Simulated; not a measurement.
# Li started on a Ga site and Ga started in the widest void in perovskite LaGaO3, 41 atoms, charge +1, part 3 of 3

PAW. The steps go on from the part before.

### 4 Single point with r²SCAN

in.yaml

```yaml
crystal:
  lattice:
    - [7.729308, 0.000000, 0.000000]
    - [0.000000, 7.729308, 0.000000]
    - [0.000000, 0.000000, 7.729308]
  atoms:
    - { symbol: La, position: [0.968717, 0.984727, 0.973915] }
    - { symbol: La, position: [0.017462, 0.977484, 0.493168] }
    - { symbol: La, position: [0.969227, 0.563523, 0.976912] }
    - { symbol: La, position: [0.009357, 0.482395, 0.504007] }
    - { symbol: La, position: [0.482064, 0.009713, 0.001368] }
    - { symbol: La, position: [0.502414, 0.982466, 0.498847] }
    - { symbol: La, position: [0.471940, 0.512614, 0.994236] }
    - { symbol: La, position: [0.511732, 0.498092, 0.491697] }
    - { symbol: Li, position: [0.334348, 0.225326, 0.303891] }
    - { symbol: Ga, position: [0.246735, 0.247942, 0.742012] }
    - { symbol: Ga, position: [0.242267, 0.755830, 0.243035] }
    - { symbol: Ga, position: [0.247717, 0.746162, 0.739575] }
    - { symbol: Ga, position: [0.743885, 0.252625, 0.249852] }
    - { symbol: Ga, position: [0.746113, 0.248886, 0.734316] }
    - { symbol: Ga, position: [0.740906, 0.752512, 0.247622] }
    - { symbol: Ga, position: [0.733237, 0.752863, 0.736099] }
    - { symbol: Ga, position: [0.099159, 0.283818, 0.145570] }
    - { symbol: O, position: [0.219613, 0.177742, 0.980842] }
    - { symbol: O, position: [0.289775, 0.300544, 0.511151] }
    - { symbol: O, position: [0.255719, 0.782074, 0.991063] }
    - { symbol: O, position: [0.221607, 0.703067, 0.489619] }
    - { symbol: O, position: [0.870728, 0.278353, 0.024157] }
    - { symbol: O, position: [0.682454, 0.228930, 0.494529] }
    - { symbol: O, position: [0.715298, 0.731859, 0.989376] }
    - { symbol: O, position: [0.757011, 0.788976, 0.494209] }
    - { symbol: O, position: [0.982326, 0.221514, 0.332157] }
    - { symbol: O, position: [0.991605, 0.216507, 0.698406] }
    - { symbol: O, position: [0.992435, 0.786849, 0.217360] }
    - { symbol: O, position: [0.990238, 0.774808, 0.747913] }
    - { symbol: O, position: [0.515555, 0.284911, 0.182418] }
    - { symbol: O, position: [0.505648, 0.271610, 0.804793] }
    - { symbol: O, position: [0.489687, 0.712423, 0.260889] }
    - { symbol: O, position: [0.491371, 0.719447, 0.716160] }
    - { symbol: O, position: [0.277399, 0.997984, 0.287835] }
    - { symbol: O, position: [0.269521, 0.993810, 0.699945] }
    - { symbol: O, position: [0.201020, 0.489532, 0.195255] }
    - { symbol: O, position: [0.213704, 0.497442, 0.793534] }
    - { symbol: O, position: [0.715729, 0.001309, 0.208084] }
    - { symbol: O, position: [0.717952, 0.003915, 0.782993] }
    - { symbol: O, position: [0.784797, 0.507010, 0.279141] }
    - { symbol: O, position: [0.770311, 0.499599, 0.721779] }
  symmetry: { detect: false }
kpoints:
  mp_grid: { grid: [1, 1, 1], shift: [0.25, 0.25, 0.25] }
hamiltonian:
  xc: r2scan
total_charge: 1
scf:
  occupations: { method: fermi_dirac, width: 0.01 }
output:
  forces: true
  eigenvalues: true
  populations: true
  charged_corrections: { epsilon: 27 }
  eigenstates: { kpoints: [[0.25, 0.25, 0.25]], e_range: [-6.0, 6.0], localisation: true }
```

Command:

```bash
$ dft run in.yaml --threads 8 --pin off --max-ram 13300MiB --runs-dir r --events-out ev --progress --plain
```

The program printed:

```text
La: projections on atomic orbitals take those of the free atom [Kr 4d10] 4f0 5s2 5p6 5d1 6s2, of charge +0.00 (hamiltonian.pseudopotentials.projection_atoms); the dataset's partial waves leave at most 1.9e-5 of an orbital's norm unspanned inside its sphere
Pseudopotentials: kind: paw
Functional definition: r2SCAN
  parameter k0 = 0.174
  parameter k1 = 0.065
  parameter a1 = 4.9479
  exchange = r2scan_x(k0 = k0, k1 = k1, a1 = a1)
  correlation = r2scan_c
Crystal: 41 atoms, lattice volume = 461.766 Å³
Basis set: ecut = 500 eV, 11753 PW (Γ), exchange–correlation on 240×240×240 points (64 copies of the dense FFT grid, shifted against one another)
Bands: 210, of which v1, the nominal top of the filled ones, is band 169 counted from 1 (168 counted from 0)
Symmetry: 1 space group operations
k-points: 1
Non-local potential: La, projectors of the file, l = 0: 3, l = 1: 2, l = 2: 2, l = 3: 3
Non-local potential: Li, projectors of the file, l = 0: 3, l = 1: 2, l = 2: 1
Non-local potential: Ga, projectors of the file, l = 0: 2, l = 1: 2, l = 2: 3, l = 3: 1
Non-local potential: O, projectors of the file, l = 0: 2, l = 1: 2, l = 2: 1
PAW form: soft (Blöchl's): semilocal exchange-correlation on the pseudo side does not see the compensation charge
PAW frozen core: La, regenerated for the run's functional (the file was generated under x = pbe(κ = 0.804, μ = 0.2195149727645171), c = pbe(β = 0.06672455060314922))
PAW frozen core: Ga, regenerated for the run's functional (the file was generated under x = pbe(κ = 0.804, μ = 0.2195149727645171), c = pbe(β = 0.06672455060314922))
PAW frozen core: O, regenerated for the run's functional (the file was generated under x = pbe(κ = 0.804, μ = 0.2195149727645171), c = pbe(β = 0.06672455060314922))
PAW one-centre angular grid: La, 974 points (default); XC on 160 Gauss nodes
PAW one-centre angular grid: Li, 302 points (default); XC on 327 of its mesh's 2665 points in the sphere
PAW one-centre angular grid: Ga, 590 points (default); XC on 160 Gauss nodes
PAW one-centre angular grid: O, 302 points (default); XC on 160 Gauss nodes
Initial density: superposition of atomic densities (neutral atoms scaled as one to the charged cell's electrons: chi_scale 0, normalization atom), corrected by the library's trained network
Initial wavefunctions: pseudopotential atomic-orbital guess
Functional: x = r2scan, c = r2scan; τ floored in thin density (d = 2e-4 eV/Å³)
SCF iter   1: F=—  HF=-94355.888839 eV  |F-HF|=—  |Δ(HF+E_count)|=         —  Δρ=2.18e-2  dr2=1.85e0  dr2_τ=1.91e0  ethr=1.77e-3  ⟨swp⟩=7.0  Hψ=866  notcnv=0  defer=7
preconditioner: auto → Resta (q_TF=auto, 2.590 Å⁻¹)  ε∞=4.7  [insulator: Δε(μ)=5.236 eV  Ē_g=16.541 eV  σ=0.010 eV  W_gap=1.00  n_scr=146 (ndim 8)  ℏωp=31.7 eV  f_vac=0.000  D(μ)=0.00/eV (n_scr^D=0)  ε∞_Penn≈4.7]
SCF iter   2: F=—  HF=-94356.761917 eV  |F-HF|=—  |Δ(HF+E_count)|=   8.73e-1  Δρ=8.57e-3  dr2=2.51e-1  dr2_τ=2.50e-2  ethr=5.47e-4  ⟨swp⟩=4.0  Hψ=389  notcnv=0  defer=36
SCF iter   3: F=—  HF=-94356.702489 eV  |F-HF|=—  |Δ(HF+E_count)|=   5.94e-2  Δρ=3.66e-3  dr2=3.59e-2  dr2_τ=1.93e-3  ethr=7.43e-5  ⟨swp⟩=6.0  Hψ=359  notcnv=0  defer=36
SCF iter   4: F=—  HF=-94356.694731 eV  |F-HF|=—  |Δ(HF+E_count)|=   7.76e-3  Δρ=7.91e-4  dr2=3.02e-3  dr2_τ=4.33e-4  ethr=1.06e-5  ⟨swp⟩=6.0  Hψ=329  notcnv=0  defer=36
SCF iter   5: F=—  HF=-94356.694409 eV  |F-HF|=—  |Δ(HF+E_count)|=   3.22e-4  Δρ=3.73e-4  dr2=4.38e-4  dr2_τ=4.35e-5  ethr=8.93e-7  ⟨swp⟩=2.0  Hψ=415  notcnv=0  defer=36
SCF iter   6: F=—  HF=-94356.694627 eV  |F-HF|=—  |Δ(HF+E_count)|=   2.18e-4  Δρ=9.88e-5  dr2=3.86e-5  dr2_τ=3.03e-6  ethr=1.29e-7  ⟨swp⟩=2.0  Hψ=315  notcnv=0  defer=36
SCF iter   7: F=—  HF=-94356.694344 eV  |F-HF|=—  |Δ(HF+E_count)|=   2.83e-4  Δρ=4.22e-5  dr2=5.65e-6  dr2_τ=6.46e-7  ethr=1.14e-8  ⟨swp⟩=2.0  Hψ=334  notcnv=0  defer=36
SCF iter   8: F=—  HF=-94356.694342 eV  |F-HF|=—  |Δ(HF+E_count)|=   2.58e-6  Δρ=1.12e-5  dr2=4.81e-7  dr2_τ=3.16e-8  ethr=1.67e-9  ⟨swp⟩=2.0  Hψ=334  notcnv=0  defer=36
SCF iter   9: F=—  HF=-94356.694342 eV  |F-HF|=—  |Δ(HF+E_count)|=   3.68e-7  Δρ=7.55e-6  dr2=2.06e-7  dr2_τ=3.00e-8  ethr=2.96e-11  ⟨swp⟩=16.0  Hψ=1401  notcnv=0
SCF iter  10: F=-94356.694342 eV  HF=-94356.694342 eV  |F-HF|=1.72e-8  |Δ(HF+E_count)|=   5.47e-8  Δρ=2.50e-6  dr2=2.22e-8  dr2_τ=3.93e-9  ethr=2.96e-11  ⟨swp⟩=5.0  Hψ=712  notcnv=0
SCF 1 converged in 10 iterations: F = -94356.694342 eV  dr2 = 2.22e-8
NSCF: frozen V_eff on 1 k-points
SCF converged after 10 iterations
Free energy (F): -94356.694342 eV
Harris-Foulkes:  -94356.694342 eV  (|F-HF|=1.72e-8)
Internal energy: -94356.694342 eV  (E = F + TS)
E sigma→0 (E₀):  -94356.694342 eV
Fermi energy:    13.758211 eV
--- Per-component energies (eV) ---
  E_band       = 369.578087
  E_kinetic    = 6786.987320
  E_local      = -23680.253478  (includes V_loc(G=0)·N_el)
  E_nonlocal   = 5357.836494
  E_hartree    = 10475.238055
  E_xc         = -3347.805148
  E_vxc        = -4333.119903  (∫ρ·V_xc dr)
  E_paw        = -63487.690096  (= ΣΔE_a)
  E_vpaw       = -4962.217394  (= ΣTr[D̂ρ^β])
  E_aug_tail   = 0.024100  (compensation charges beyond the density's cutoff)
  E_vtau       = 249.862563  (kinetic-family band-sum trace: ∫τ·v_τ [+ j·A + Jᵃ·Aᵃ] dr)
  E_ewald      = -26455.588547
  E_core_change = -5.443042  (= ΣΔE_core)
  E_smearing   = -0.000000  (= −TS)
  E_closure    = 0.000000  (closes the sum)
  E_deformation_potential = 22.748551  (in the stress; not in F)
  Σ components = -94356.694342   (vs F -94356.694342, Δ=0.00e0)
--- Forces (eV/Å), atoms counted from 1 ---
  atom   1  La     0.06164983     0.02314275     0.01596005
  atom   2  La    -0.08991917     0.03623823    -0.00147093
  atom   3  La     0.00942373    -0.08066485     0.01620955
  atom   4  La    -0.02473922     0.09673324    -0.00012640
  atom   5  La    -0.00166703    -0.05395181     0.00161604
  atom   6  La    -0.01536057     0.07406821    -0.03661412
  atom   7  La     0.08403492    -0.00976991     0.00634554
  atom   8  La    -0.07131503    -0.00655081    -0.02194628
  atom   9  Li     0.00263128    -0.01437133     0.00241342
  atom  10  Ga    -0.00625896    -0.03853886    -0.00445722
  atom  11  Ga     0.01645829    -0.01224096     0.01028330
  atom  12  Ga     0.01896533     0.02280777    -0.00927631
  atom  13  Ga     0.01593300    -0.01831854     0.03807220
  atom  14  Ga    -0.03218041    -0.01344487    -0.06721650
  atom  15  Ga     0.00084740     0.00820125     0.02083595
  atom  16  Ga    -0.02874392    -0.00132308    -0.02800782
  atom  17  Ga     0.06551779    -0.03692316     0.06666609
  atom  18  O     -0.17507615     0.28651507     0.08058990
  atom  19  O     -0.04209172    -0.13050682     0.09180031
  atom  20  O     -0.03614654    -0.06445981    -0.00939582
  atom  21  O      0.08824508     0.11530244     0.00466471
  atom  22  O     -0.04225049    -0.03338181     0.11543595
  atom  23  O      0.18053566     0.03243165     0.03644126
  atom  24  O      0.03730563     0.04007274     0.00024590
  atom  25  O     -0.04218961    -0.13588361    -0.02038000
  atom  26  O      0.02243314     0.08953236    -0.38678370
  atom  27  O     -0.02498819     0.08173352     0.13918943
  atom  28  O      0.00985976    -0.07587301     0.09280259
  atom  29  O     -0.00398564    -0.07183787    -0.02737426
  atom  30  O      0.14037842    -0.08607403     0.16176217
  atom  31  O      0.03376872    -0.03982953    -0.15923631
  atom  32  O      0.00924793     0.12977301    -0.04295129
  atom  33  O     -0.00058221     0.10488757     0.08968687
  atom  34  O     -0.04433646    -0.07211540    -0.11938933
  atom  35  O     -0.03032309    -0.01109922     0.12722875
  atom  36  O     -0.07716705    -0.12384063     0.02728186
  atom  37  O      0.05644870    -0.04128296    -0.12068778
  atom  38  O      0.09042105     0.04226498     0.13333528
  atom  39  O      0.05186823     0.03064541    -0.15745811
  atom  40  O     -0.11526971    -0.00396192    -0.11276408
  atom  41  O     -0.09140125    -0.03808980     0.04668159
  max |Σ_I F_I| component: 1.86e-5 eV/Å
--- Charged-cell corrections in eV (Makov–Payne, q = +1.000 e, ε = 27.000) ---
  F (periodic)     = -94356.694342  (uncorrected; the corrections below are reported, never added to it)
  E_corr1          = +0.097886  (monopole, q²α_M/2εL)
  F Makov-Payne    = -94356.596456  (F + E_corr1; no measured alignment; for a localised charge, not one spread in a band: unchecked)
--- Band table (eV) ---
  k-point 0: bands = ["-32.6099", "-19.4864", "-19.2499", "-19.2298", "-19.1859", "-19.1543", "-19.1179", "-19.0642", "-19.0275", "-8.5035", "-8.0863", "-7.9386", "-7.7545", "-7.6695", "-7.4878", "-7.4199", "-7.2386", "-7.1623", "-7.0481", "-6.9404", "-6.8212", "-6.7788", "-6.7328", "-6.6193", "-6.5651", "-6.4881", "-6.4124", "-6.3511", "-6.2822", "-6.1807", "-6.1256", "-6.0745", "-6.0415", "-3.3454", "-3.0271", "-2.9233", "-2.8648", "-2.7801", "-2.7458", "-2.7046", "-2.6514", "-2.6034", "-2.5610", "-2.5083", "-2.4893", "-2.4279", "-2.3858", "-2.3360", "-2.2633", "-2.2415", "-2.1983", "-2.1893", "-2.1235", "-2.0866", "-2.0604", "-1.9967", "-1.9646", "-1.9023", "-1.8755", "-1.8104", "-1.7445", "-1.6798", "-1.6494", "-1.6278", "-1.5903", "-1.5568", "-1.5448", "-1.5278", "-1.5129", "-1.5047", "-1.4946", "-1.4739", "-1.4588", "-1.4316", "-1.4151", "-1.4006", "-1.3858", "-1.3419", "-1.3339", "-1.3185", "-1.2976", "-1.2895", "-1.2687", "-1.2504", "-1.2220", "-1.1772", "-1.1593", "-1.1487", "-1.1304", "-1.1163", "-1.0741", "-0.9574", "-0.8131", "-0.7532", "-0.7209", "-0.6458", "-0.5871", "3.9090", "4.8156", "5.0767", "5.1803", "5.5280", "5.8331", "6.0778", "6.3035", "6.9211", "7.0973", "7.1786", "7.2999", "7.5031", "7.5930", "7.7364", "7.8541", "7.9144", "8.0431", "8.1514", "8.2293", "8.2593", "8.4196", "8.4705", "8.5943", "8.6372", "8.7478", "8.7963", "8.8324", "8.9535", "9.0364", "9.1119", "9.1921", "9.2100", "9.3259", "9.3797", "9.4335", "9.4788", "9.5155", "9.6041", "9.6240", "9.6500", "9.7142", "9.7668", "9.8303", "9.8851", "9.9699", "9.9833", "10.0502", "10.1221", "10.1570", "10.2430", "10.3201", "10.3586", "10.4025", "10.4368", "10.4878", "10.5290", "10.5713", "10.5860", "10.6296", "10.6587", "10.7213", "10.7952", "10.8613", "10.9228", "10.9507", "11.0176", "11.0487", "11.1294", "11.1648", "11.2117", "11.2652", "16.2511", "16.4242", "16.5985", "16.7804", "16.8097", "16.8778", "16.9390", "16.9704", "17.0201", "17.0404", "17.0650", "17.0752", "17.0944", "17.1105", "17.1303", "17.1413", "17.1531", "17.1822", "17.1934", "17.2062", "17.2132", "17.2391", "17.2496", "17.2582", "17.2796", "17.2924", "17.2989", "17.3037", "17.3141", "17.3294", "17.3447", "17.3517", "17.3621", "17.3655", "17.3743", "17.3899", "17.4019", "17.4109", "17.4203", "17.4334", "17.4399"]
--- Löwdin populations: 41 sites ---
  site symbol       q [e]
     0     La      9.8958
     1     La      9.8549
     2     La      9.9944
     3     La      9.8272
     4     La      9.8434
     5     La      9.8782
     6     La      9.8444
     7     La      9.8584
     8     Li      2.2095
     9     Ga     12.0071
    10     Ga     12.0218
    11     Ga     12.0252
    12     Ga     12.0071
    13     Ga     12.0164
    14     Ga     12.0266
    15     Ga     12.0284
    16     Ga     12.1037
    17      O      6.6015
    18      O      6.7151
    19      O      6.6506
    20      O      6.6371
    21      O      6.5998
    22      O      6.6321
    23      O      6.6162
    24      O      6.6494
    25      O      6.5767
    26      O      6.6494
    27      O      6.6339
    28      O      6.5936
    29      O      6.7158
    30      O      6.6440
    31      O      6.6493
    32      O      6.6503
    33      O      6.7201
    34      O      6.6359
    35      O      6.6538
    36      O      6.6403
    37      O      6.6580
    38      O      6.6354
    39      O      6.6697
    40      O      6.6505
  spilling = 0.003193 (of n_electrons = 338.000000)
```

It took 15 s on 8 threads of Intel Xeon Platinum 8259CL at 2.50GHz, shared host; peak memory 1.9 GiB.

Spacing of the frontier levels at the single k point (¼, ¼, ¼): 4.99 eV (11.265 to 16.251 eV).

Frontier states and how far they spread:

| level (eV) | spin | filling | atoms sharing it | main element | its share | largest atom |
| --- | --- | --- | --- | --- | --- | --- |
| -0.25 | both | 2.00 | 17.5 | O | 0.91 | O40 (0.14) |
| -0.22 | both | 2.00 | 21.1 | O | 0.91 | – |
| -0.14 | both | 2.00 | 18.6 | O | 0.91 | O19 (0.12) |
| -0.10 | both | 2.00 | 19.9 | O | 0.91 | – |
| -0.05 | both | 2.00 | 20.6 | O | 0.91 | O27 (0.10) |
| 0.00 | both | 2.00 | 21.5 | O | 0.92 | – |
| 4.99 | both | 0.00 | 7.2 | La | 0.55 | La3 (0.30) |
| 5.16 | both | 0.00 | 15.3 | La | 0.38 | La1 (0.19) |

The largest force by r²SCAN is 0.40 eV/Å, on O26: the geometry is not this level's minimum.

### 5 Results

What follows sums up all 3 parts.

| level | time | top filled to lowest empty (eV) |
| --- | --- | --- |
| PBEsol, relaxation | 83 s (8 CPU threads) | 4.36 |
| HSE06 | 1.7 min (8 CPU threads) | 6.25 |
| r²SCAN | 15 s (8 CPU threads) | 4.99 |

| quantity | value |
| --- | --- |
| relaxation | 21 recorded steps, 18.88 eV gained |
| largest shift | 1.48 Å (Ga17) |

**What this shows.** Relaxation gains 18.88 eV, with shifts up to 1.48 Å (Ga17). At the same k points, PBEsol gives a spacing 1.89 eV smaller and r²SCAN gives a spacing 1.26 eV smaller than the 6.25 eV of HSE06. In a defect cell this spacing can involve defect levels, so it need not be the gap. The price of HSE06 is about 6.9 times the time of r²SCAN here.
